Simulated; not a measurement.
A trial structure of In₄S₃ was built thus: species swapped into a database cell of Ge3As4 (P-43m, No. 215), with S on the Ge sites and In on the As sites. Its size is a rough estimate.

```
In S
1.0
     5.68682    0.00000    0.00000
     0.00000    5.68682    0.00000
     0.00000    0.00000    5.68682
In S
4 3
Cartesian
  4.0984 4.0984 4.0984
  1.5884 1.5884 4.0984
  1.5884 4.0984 1.5884
  4.0984 1.5884 1.5884
  0.0000 0.0000 2.8434
  2.8434 0.0000 0.0000
  0.0000 2.8434 0.0000
```

These are results of an electronic-structure code, DFT PBE, scalar-relativistic, plane waves, PAW, not measurements. Cutoff 420 eV, Gaussian smearing, Γ-centred meshes. Cell and atoms relax first on a coarse mesh, the cell is then made exact in the group found at 0.06 to 0.08 Å, and last on a converged mesh; the steps can't lower the symmetry of their start. No spin polarisation.

A guess keeps its type if space group and coordination stay and the shape of the cell changes little (axis ratios within about 15 %, angles within 6°); the volume may change.

Q: Will the relaxed cell still be of the starting type?

A: It keeps its type. The symmetry stays P-43m (No. 215). The volume per atom grows by 4.0 %, from 26.3 to 27.3 Å³. The shortest distance goes from 2.57 Å (In–S) to 2.68 Å (In–S). Counting neighbours within 15 % of an atom's shortest distance, the start has In 3, S 4 and the end In 3, S 4.

The zero of energy is the elements' standard structures at the same level; no fitted shifts are applied.

Q: At what energy does it end?

A: −0.30 eV/atom.

The last run used a 6×6×6 mesh for its 7-atom cell and Gaussian smearing of 0.10 eV. The reference form of S is held partly by dispersion forces, which this level lacks. Symmetry constrained the relaxation, so the result can be a saddle point. Another cell of the same search, in P-6m2, lies 109 meV/atom lower, so this cell isn't the stable form at this level.

Time and hardware: 3 of the runs behind this (PBE cell relaxation; inputs of 7 atoms) needed 7 s to 3 min of wall time each, on one thread of Intel Xeon 6975P-C (Granite Rapids). Launch command: `dft run input.yaml --threads 1 --pin off --max-ram 2560MiB --backend cpu --events-out ev --progress --plain --runs-dir out`. The hosts were shared with other jobs. The program was a development build.
